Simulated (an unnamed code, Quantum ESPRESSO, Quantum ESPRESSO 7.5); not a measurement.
## Charging honeycomb GaP, 2 layers, AB stacking

How does the Fermi level of honeycomb GaP, 2 layers, AB stacking move as charge is added against a counter-electrode?

Main program and level: Quantum ESPRESSO 7.5; plane-wave DFT, LDA, GBRV ultrasoft pseudopotentials (geometry by the unnamed code with PAW datasets; geometry under PBE-D3(BJ)).

**1. Set-up**

The cell holds 4 atoms: 2 P and 2 Ga. Cell: a = 3.900 Å, b = 3.900 Å, c = 20.100 Å, α = 90.0°, β = 90.0°, γ = 120.0°. It derives from GaP. Vacuum lies along c.

This sheet is a model structure: its symmetry is held, and its stability is not tested here.

**2. Relaxation with the unnamed code**

The geometry comes first, from a plane-wave PAW code, so that the later runs on this slab share one structure.

Input file input.yaml:

```yaml
crystal:
  lattice:
    - [3.9, 0.0, 0.0]
    - [-1.95, 3.3774990748, 0.0]
    - [0.0, 0.0, 20.1]
  atoms:
    - { symbol: P, position: [0.6666666667, 0.3333333333, 0.3980099502] }
    - { symbol: Ga, position: [0.3333333333, 0.6666666667, 0.4179104478] }
    - { symbol: P, position: [0.0, 0.0, 0.5820895522] }
    - { symbol: Ga, position: [0.6666666667, 0.3333333333, 0.6019900498] }
kpoints:
  mp_grid: { grid: [12, 12, 1] }
hamiltonian:
  xc: pbe
  dispersion: d3bj
scf:
  occupations: { method: fermi_dirac, width: 0.05 }
  convergence: { dr2_threshold: 1.0e-08 }
efield:
  axis: 3
  dipole_correction: true
  ramp_position: 0.97
  ramp_width: 0.04
relax:
  f_tol: 0.01
  cell: { fix: [c, alpha, beta] }
output:
  write_potential: true
  write_density: true
  volumetric_format: npy
```

The run is started by

```
dft run input.yaml --threads 4 --pin off --max-ram 8192MiB --backend cpu --events-out ev --progress --plain --runs-dir out
```

Numbers of over 12 decimals in the logs are rounded to 6 here.

Output:

```text
Warning: relax.cell: scf.convergence.dr2_threshold = 1e-8 eV is looser than the 4e-10 eV advised for a relaxation that steers and ends on the stress (1e-10 eV for each atom of the cell: 4). What an SCF threshold leaves in a stress goes as its square root, and in the free energy as the threshold itself, and one threshold admits the most on a small cell: [figures from the program's tests cut] Set scf.convergence.dr2_threshold to 4e-10 eV or tighter. The threshold is an SCF's pass mark: one that does not reach it within its budget of iterations ends unconverged, or closes short of it on a stop that the run arms, and scf.convergence.dr2_threshold's page says what that costs each kind of run
Engine: dft, aarch64-unknown-linux-gnu
Pseudopotentials: kind: paw
Pseudopotential: P, paw, valence charge 5, recommended cutoff 420 eV (normal), P.paw
Pseudopotential: Ga, paw, valence charge 13, recommended cutoff 420 eV (normal), Ga.paw
Functional definition: PBE
  parameter kappa = 0.804
  parameter beta = 0.066725
  exchange = pbe_x(kappa = kappa, mu = beta*pi^2/3)
  correlation = pbe_c(beta = beta)
Crystal: 4 atoms, lattice volume = 264.762 Å³
Basis set: ecut = 420 eV, 5227 PW (Γ), exchange–correlation on 54×54×270 points (8 copies of the dense FFT grid, shifted against one another)
Bands: 22, of which v1, the nominal top of the filled ones, is band 18 counted from 1 (17 counted from 0)
Symmetry: 6 space group operations
Space group: P3m1 (ITA 156), of the structure as read, at distance tolerance 6.4e-5 Å
k-points: 19 of 144 (time reversal used)
Non-local potential: P, projectors of the file, l = 0: 2, l = 1: 2, l = 2: 2
Non-local potential: Ga, projectors of the file, l = 0: 2, l = 1: 2, l = 2: 3, l = 3: 1
PAW form: soft (Blöchl's): semilocal exchange-correlation on the pseudo side does not see the compensation charge
PAW one-centre angular grid: P, 110 points (default); XC on 64 Gauss nodes
PAW one-centre angular grid: Ga, 590 points (default); XC on 64 Gauss nodes
Initial density: superposition of atomic densities (neutral atoms: chi_scale 0, normalization atom), corrected by the library's trained network
Initial wavefunctions: pseudopotential atomic-orbital guess
Functional: x = pbe(κ = 0.804, μ = 0.219515), c = pbe(β = 0.066725)
SCF iter   1: F=—  HF=-9078.141206 eV  |F-HF|=—  |Δ(HF+E_count)|=         —  Δρ=1.95e-3  dr2=1.63e-2  ethr=1.77e-3  p=0.083 e·Å  D=5.66e-2 V/Å  ΔV_dip=-1.14 eV  dr2_dipole=8.26e-5  V_vac-E_F(+/−)=3.80/4.94 eV  ⟨swp⟩=8.6  Hψ=2606  notcnv=0
efield: sawtooth ramp at fractional position 0.9700 (set: `efield.ramp_position`, or a place that a band, a saddle search or an elastic batch's reference lends), width 0.0400; the density the first Hamiltonian is built on has a dipole p = 0.083 e·Å; the dipole correction subtracts the counter field D = 5.66e-2 V/Å, which shifts the + side's vacuum level by -1.14 eV against the − side's; the planar-averaged density in the ramp window peaks in size at 4.2e-5 e/Å³
preconditioner: auto → Resta (q_TF=auto, 1.956 Å⁻¹)  ε∞=2.1  [insulator: Δε(μ)=1.337 eV  Ē_g=13.283 eV  σ=0.050 eV  W_gap=1.00  n_scr=30 (ndim 8)  ℏωp=13.7 eV  f_vac=0.605  D(μ)=0.00/eV (n_scr^D=0)  ε∞_Penn≈2.1  vacuum switching on, ρ_ref=1.3e-2 e/Å³]
SCF iter   2: F=—  HF=-9078.135272 eV  |F-HF|=—  |Δ(HF+E_count)|=   5.93e-3  Δρ=8.50e-4  dr2=2.83e-3  ethr=4.53e-5  p=0.092 e·Å  D=6.28e-2 V/Å  ΔV_dip=-1.26 eV  dr2_dipole=7.90e-7  V_vac-E_F(+/−)=3.85/5.11 eV  ⟨swp⟩=2.9  Hψ=1014  notcnv=0
SCF iter   3: F=—  HF=-9078.135904 eV  |F-HF|=—  |Δ(HF+E_count)|=   6.32e-4  Δρ=3.68e-4  dr2=6.06e-4  ethr=7.86e-6  p=0.094 e·Å  D=6.44e-2 V/Å  ΔV_dip=-1.30 eV  dr2_dipole=2.73e-7  V_vac-E_F(+/−)=3.88/5.18 eV  ⟨swp⟩=2.1  Hψ=782  notcnv=0
SCF iter   4: F=—  HF=-9078.135873 eV  |F-HF|=—  |Δ(HF+E_count)|=   3.09e-5  Δρ=1.30e-4  dr2=5.65e-5  ethr=1.68e-6  p=0.095 e·Å  D=6.49e-2 V/Å  ΔV_dip=-1.31 eV  dr2_dipole=1.22e-6  V_vac-E_F(+/−)=3.90/5.20 eV  ⟨swp⟩=2.0  Hψ=760  notcnv=0
SCF iter   5: F=—  HF=-9078.135941 eV  |F-HF|=—  |Δ(HF+E_count)|=   6.71e-5  Δρ=3.94e-5  dr2=6.52e-6  ethr=1.57e-7  p=0.094 e·Å  D=6.45e-2 V/Å  ΔV_dip=-1.30 eV  dr2_dipole=2.87e-7  V_vac-E_F(+/−)=3.91/5.20 eV  ⟨swp⟩=2.8  Hψ=810  notcnv=0
SCF iter   6: F=—  HF=-9078.135960 eV  |F-HF|=—  |Δ(HF+E_count)|=   1.98e-5  Δρ=1.53e-5  dr2=2.05e-6  ethr=1.81e-8  p=0.095 e·Å  D=6.46e-2 V/Å  ΔV_dip=-1.30 eV  dr2_dipole=5.53e-7  V_vac-E_F(+/−)=3.91/5.21 eV  ⟨swp⟩=2.2  Hψ=683  notcnv=0
SCF iter   7: F=—  HF=-9078.135961 eV  |F-HF|=—  |Δ(HF+E_count)|=   5.90e-7  Δρ=5.32e-6  dr2=1.61e-7  ethr=5.70e-9  p=0.094 e·Å  D=6.44e-2 V/Å  ΔV_dip=-1.30 eV  dr2_dipole=1.84e-8  V_vac-E_F(+/−)=3.91/5.20 eV  ⟨swp⟩=3.1  Hψ=690  notcnv=0
SCF iter   8: F=—  HF=-9078.135961 eV  |F-HF|=—  |Δ(HF+E_count)|=   2.98e-7  Δρ=2.45e-6  dr2=1.66e-8  ethr=4.48e-10  p=0.094 e·Å  D=6.45e-2 V/Å  ΔV_dip=-1.30 eV  dr2_dipole=2.53e-9  V_vac-E_F(+/−)=3.91/5.20 eV  ⟨swp⟩=2.2  Hψ=670  notcnv=0
SCF iter   9: F=-9078.135961 eV  HF=-9078.135961 eV  |F-HF|=1.60e-8  |Δ(HF+E_count)|=   1.03e-7  Δρ=8.98e-7  dr2=1.93e-9  ethr=2.78e-11  p=0.094 e·Å  D=6.44e-2 V/Å  ΔV_dip=-1.30 eV  dr2_dipole=7.88e-12  V_vac-E_F(+/−)=3.91/5.20 eV  ⟨swp⟩=9.9  Hψ=2800  notcnv=0
SCF 1 converged in 9 iterations: F = -9078.135961 eV  dr2 = 1.93e-9
  greatest PAW one-centre occupation: 0.995 electrons in one spin orbital (limit 2), on the Ga atom at site 3 (counted from 0), in its partial waves of l = 2
relax step   1: F+E_penalty+E_count = -9078.13596137 eV  Δ(F+E_penalty+E_count) = +0.000e0 eV  max|allowed force component| = 6.823e-2 eV/Å  Δτ_max = 0.0000 Å  P = -0.399 GPa  Ω = 264.762 Å³  fix = [c, alpha, beta]  reactions: c -0.143 GPa  (9 SCF iters, accepted)
Crystal: 4 atoms, lattice volume = 262.621 Å³
Basis set: ecut = 420 eV, 5191 PW (Γ), exchange–correlation on 54×54×270 points (8 copies of the dense FFT grid, shifted against one another)
Initial density: handed on by an earlier stage of this run
Initial wavefunctions: those handed on with the density
iter 1 solved again at ethr=4.56e-4 eV; its pass at ethr=3.10e-3 eV (dr2=1.64e-1 eV) is discarded
SCF iter   1: F=—  HF=-9078.144120 eV  |F-HF|=—  |Δ(HF+E_count)|=         —  Δρ=8.14e-3  dr2=1.67e-1  ethr=4.56e-4  p=0.094 e·Å  D=6.44e-2 V/Å  ΔV_dip=-1.30 eV  dr2_dipole=1.81e-4  V_vac-E_F(+/−)=4.02/5.31 eV  ⟨swp⟩=1.3  Hψ=3109  notcnv=0
[...]
SCF iter   9: F=-9078.145731 eV  HF=-9078.145731 eV  |F-HF|=2.65e-9  |Δ(HF+E_count)|=   5.79e-8  Δρ=8.38e-7  dr2=2.29e-9  ethr=2.78e-11  p=0.096 e·Å  D=6.61e-2 V/Å  ΔV_dip=-1.33 eV  dr2_dipole=3.80e-12  V_vac-E_F(+/−)=3.91/5.24 eV  ⟨swp⟩=9.9  Hψ=2903  notcnv=0
SCF 3 converged in 9 iterations: F = -9078.145731 eV  dr2 = 2.29e-9
relax step   3: F+E_penalty+E_count = -9078.14573087 eV  Δ(F+E_penalty+E_count) = -9.769e-3 eV  max|allowed force component| = 2.440e-2 eV/Å  Δτ_max = 0.0628 Å  P = -0.018 GPa  Ω = 261.621 Å³  energy of the carried Pulay correction = +2.328e-4 eV  fix = [c, alpha, beta]  reactions: c -0.049 GPa  (9 SCF iters, accepted)
[...]
relax step   4: F+E_penalty+E_count = -9078.14629084 eV  Δ(F+E_penalty+E_count) = -5.600e-4 eV  max|allowed force component| = 1.064e-2 eV/Å  Δτ_max = 0.0237 Å  P = +0.024 GPa  Ω = 261.425 Å³  energy of the carried Pulay correction = +2.474e-4 eV  fix = [c, alpha, beta]  reactions: c -0.007 GPa  (8 SCF iters, accepted)
[...]
relax step   5: F+E_penalty+E_count = -9078.14618460 eV  Δ(F+E_penalty+E_count) = +1.062e-4 eV  max|allowed force component| = 1.185e-2 eV/Å  Δτ_max = 0.0193 Å  P = -0.033 GPa  Ω = 262.160 Å³  energy of the carried Pulay correction = +1.926e-4 eV  fix = [c, alpha, beta]  (7 SCF iters, rejected (line search))
[...]
relax step   6: F+E_penalty+E_count = -9078.14638195 eV  Δ(F+E_penalty+E_count) = -9.111e-5 eV  max|allowed force component| = 1.544e-3 eV/Å  Δτ_max = 0.0096 Å  P = -0.004 GPa  Ω = 261.765 Å³  energy of the carried Pulay correction = +2.220e-4 eV  fix = [c, alpha, beta]  reactions: c -0.005 GPa  (6 SCF iters, accepted)
Initial wavefunctions: pseudopotential atomic-orbital guess (no wavefunctions were taken with the density)
iter 1 solved again at ethr=6.42e-7 eV; its pass at ethr=3.10e-3 eV (dr2=2.31e-4 eV) is discarded
SCF iter   1: F=—  HF=-9078.146144 eV  |F-HF|=—  |Δ(HF+E_count)|=         —  Δρ=7.18e-6  dr2=3.18e-8  ethr=6.42e-7  p=0.093 e·Å  D=6.45e-2 V/Å  ΔV_dip=-1.30 eV  dr2_dipole=3.54e-11  V_vac-E_F(+/−)=3.95/5.25 eV  ⟨swp⟩=3.9  Hψ=3699  notcnv=0
efield: sawtooth ramp at fractional position 0.9700 (set: `efield.ramp_position`, or a place that a band, a saddle search or an elastic batch's reference lends), width 0.0400; the density the first Hamiltonian is built on has a dipole p = 0.093 e·Å; the dipole correction subtracts the counter field D = 6.45e-2 V/Å, which shifts the + side's vacuum level by -1.30 eV against the − side's; the planar-averaged density in the ramp window peaks in size at 3.2e-6 e/Å³
eigensolver tolerance schedule: the retry pair's looser diagonalisation over-reported the residual by 7274.09 of it (diagonalisation noise at an unbounded share of the residual, at the tolerance the schedule requests for it); recorded, not acted on — ethr = c·dr2/N_el stays at c = 1.0e-1
preconditioner: auto → Resta (q_TF=auto, 1.960 Å⁻¹)  ε∞=2.1  [insulator: Δε(μ)=1.348 eV  Ē_g=13.323 eV  σ=0.050 eV  W_gap=1.00  n_scr=30 (ndim 8)  ℏωp=13.8 eV  f_vac=0.611  D(μ)=0.00/eV (n_scr^D=0)  ε∞_Penn≈2.1  vacuum switching on, ρ_ref=1.3e-2 e/Å³]
SCF iter   2: F=—  HF=-9078.146171 eV  |F-HF|=—  |Δ(HF+E_count)|=   2.68e-5  Δρ=6.34e-6  dr2=4.25e-8  ethr=8.82e-11  p=0.093 e·Å  D=6.45e-2 V/Å  ΔV_dip=-1.30 eV  dr2_dipole=2.75e-10  V_vac-E_F(+/−)=3.95/5.25 eV  ⟨swp⟩=4.0  Hψ=1169  notcnv=0
SCF iter   3: F=—  HF=-9078.146171 eV  |F-HF|=—  |Δ(HF+E_count)|=   1.45e-8  Δρ=1.68e-6  dr2=3.56e-9  ethr=2.78e-11  p=0.093 e·Å  D=6.45e-2 V/Å  ΔV_dip=-1.30 eV  dr2_dipole=4.22e-10  V_vac-E_F(+/−)=3.95/5.25 eV  ⟨swp⟩=11.1  Hψ=3440  notcnv=0
SCF iter   4: F=-9078.146171 eV  HF=-9078.146171 eV  |F-HF|=3.21e-9  |Δ(HF+E_count)|=   1.52e-9  Δρ=4.25e-7  dr2=2.58e-9  ethr=9.90e-12  p=0.093 e·Å  D=6.45e-2 V/Å  ΔV_dip=-1.30 eV  dr2_dipole=9.70e-10  V_vac-E_F(+/−)=3.95/5.25 eV  ⟨swp⟩=8.6  Hψ=2698  notcnv=0
SCF 7 converged in 4 iterations: F = -9078.146171 eV  dr2 = 2.58e-9
relax step   7: F+E_penalty+E_count = -9078.14617064 eV  Δ(F+E_penalty+E_count) = +2.113e-4 eV  max|allowed force component| = 1.561e-3 eV/Å  Δτ_max = 0.0000 Å  P = -0.005 GPa  Ω = 261.765 Å³  fix = [c, alpha, beta]  reactions: c -0.005 GPa  stress off target by 4.81e-3 GPa on what of the cell is left free  SCF on the basis re-selected at this cell (its energy is not comparable with the rows above)  (4 SCF iters)
basis re-selected at this cell: Δ(F+E_penalty+E_count) = +2.113e-4 eV, ΔP = -0.000 GPa vs the last step (what re-selecting the basis moved, of the pressure what is left beyond the Pulay correction that the steps carried, after the strain that the cell walked since its last selection, with what the two solves' SCF thresholds leave and, on support functions, any second-order correction that the steps lacked; it is no m [...]
SCF converged after 4 iterations
Free energy (F): -9078.146171 eV
Harris-Foulkes:  -9078.146171 eV  (|F-HF|=3.21e-9)
Internal energy: -9078.146170 eV  (E = F + TS)
E sigma→0 (E₀):  -9078.146171 eV
Entropy (-TS):   -0.000000 eV (-0.000 meV/atom)
Fermi energy:    -0.876739 eV
Dipole field:    D = 0.064556 V/Å  (p = 0.093387 e·Å, saw-weighted, corrected)
Work function:   Φ+ = 3.9524 eV   Φ− = 5.2500 eV
Levels:          The Fermi level and band energies are counted from a zero that moves with the ramp; work functions are not
--- Per-component energies (eV) ---
  E_band       = -418.281586
  E_kinetic    = 368.894626
  E_local      = -18718.841969  (includes V_loc(G=0)·N_el)
  E_nonlocal   = 916.124198
  E_hartree    = 9042.627883
  E_xc         = -259.489230
  E_vxc        = -234.969965  (∫ρ·V_xc dr)
  E_paw        = -5114.435287  (= ΣΔE_a)
  E_vpaw       = -834.073009  (= ΣTr[D̂ρ^β])
  E_aug_tail   = -0.000220  (compensation charges beyond the density's cutoff)
  E_efield     = 0.003014  (sawtooth field / dipole correction)
  E_vefield    = -0.671859  (∫n·V_field dr)
  E_ewald      = 4687.750753
  E_disp       = -0.779940  (pairwise vdW)
  E_smearing   = -0.000000  (= −TS)
  E_closure    = 0.000000  (closes the sum)
  Σ components = -9078.146171   (vs F -9078.146171, Δ=0.00e0)
--- Forces (eV/Å), atoms counted from 1 ---
  atom   1  P      0.00000000    -0.00000000     0.00134977
  atom   2  Ga     0.00000000     0.00000000    -0.00083235
  atom   3  P      0.00000000    -0.00000000    -0.00157169
  atom   4  Ga     0.00000000     0.00000000     0.00101231
  max |Σ_I F_I| component: 4.20e-5 eV/Å
--- Stress (GPa, compression-positive) ---
       -0.004813       0.000000      -0.000000
        0.000000      -0.004813       0.000000
       -0.000000       0.000000      -0.005088
  P = ⅓ Tr σ = -0.0049 GPa (-0.049 kbar)
--- Band table (eV; the first three rows and the last of 19) ---
  k-point 0: bands = [... 14 lower, -2.3989, -2.3989, -1.8056, -1.8056, -0.1043, 0.3928, 1.9903, 2.8299]
  k-point 1: bands = [... 14 lower, -2.8318, -2.5454, -2.4403, -1.9405, 0.4494, 0.9663, 2.0663, 2.7336]
  k-point 2: bands = [... 14 lower, -3.7470, -2.8921, -2.5980, -2.2663, 0.9413, 1.4648, 2.1478, 3.0041]
  k-point 18: bands = [... 14 lower, -5.5970, -5.0151, -1.9900, -1.6083, 0.4191, 0.4973, 4.2465, 4.2905]
--- Relaxed structure (6 steps of the walk, 4 accepted, 1 SCFs on fresh bases) ---
  F+E_penalty+E_count = -9078.14617064 eV   max|allowed force component| = 1.561e-3 eV/Å   (the final SCF, on the basis selected at the relaxed cell)
  cell:  # Å, volume = 261.7650 Å³
    - [3.877863, 0.0, 0]
    - [-1.938932, 3.358328, 0]
    - [0, 0, 20.1]
  atoms:
    - { symbol: P, position: [0.666667, 0.333333, 0.400976] }
    - { symbol: Ga, position: [0.333333, 0.666667, 0.422432] }
    - { symbol: P, position: [-2.4414568635266235e-17, -1.850371707600888e-17, 0.578721] }
    - { symbol: Ga, position: [0.666667, 0.333333, 0.597871] }
```

Elapsed: 15 s, on 4 threads of Arm Neoverse V2, shared host; peak memory 0.54 GiB.

The steps of the relaxation:

```csv
step,energy less that of the first step (eV),largest force component (eV/Å),pressure (GPa),volume (Å³)
1,0.0000,0.0682,-0.40,264.76
2,0.0056,0.1174,0.04,262.62
3,-0.0098,0.0244,-0.02,261.62
4,-0.0103,0.0106,0.02,261.43
5,-0.0102,0.0118,-0.03,262.16
6,-0.0104,0.0015,0.00,261.77
7*,-0.0102,0.0016,0.00,261.77
```

Relaxation steps marked * repeat the geometry before them on a plane-wave basis chosen anew for their cell, so energy and pressure can jump there. Relaxation steps 2, 5 were tried and not accepted.

```csv
cell as run,before,after,change
a (Å),3.900,3.878,-0.6 %
b (Å),3.900,3.878,-0.6 %
```

The atoms that moved most (Å, along periodic axes as changes of fractional coordinates times the final cell, across vacuum about the mean position):

```csv
atom,dx,dy,dz,length
Ga2,0.000,0.000,0.091,0.091
Ga4,0.000,0.000,-0.083,0.083
P3,0.000,0.000,-0.068,0.068
P1,0.000,0.000,0.060,0.060
```

The relaxed structure:

```cif
data_structure
_symmetry_space_group_name_H-M 'P 1'
_symmetry_Int_Tables_number 1
_cell_length_a 3.8779
_cell_length_b 3.8779
_cell_length_c 20.1000
_cell_angle_alpha 90.000
_cell_angle_beta 90.000
_cell_angle_gamma 120.000
_cell_volume 261.77
loop_
_atom_site_label
_atom_site_type_symbol
_atom_site_fract_x
_atom_site_fract_y
_atom_site_fract_z
_atom_site_occupancy
P1 P 0.66667 0.33333 0.40098 1
Ga2 Ga 0.33333 0.66667 0.42243 1
P3 P 0.00000 0.00000 0.57872 1
Ga4 Ga 0.66667 0.33333 0.59787 1
```

Numbers from this step:

| Quantity | Value |
| --- | --- |
| free energy | -9078.1462 eV |
| Fermi energy | -0.8767 eV |
| gap by band count | 1.348 eV |
| symmetry operations | 6 |
| dipole along the normal | 0.09339 e·Å |
| vacuum level at the upper face over a Fermi level inside the gap | 3.952 eV |
| vacuum level at the lower face over a Fermi level inside the gap | 5.250 eV |

(Part 1 of 4 ends here.)

[Logs are printed without paths, hosts, clocks, repeated set-up lines and the standing remarks that a program may print on its own settings, such as how far it seeks lower states.]

[Hosts, paths, dates, database ids (printed as entryN), source tags and the programs' standing remarks are cut or masked in the printed files.]

[Maps of the electrostatic potential energy from the unnamed code leave out the sawtooth potential of an applied field or a dipole correction, so their vacuum need not be flat; planar profiles and work functions include it.]
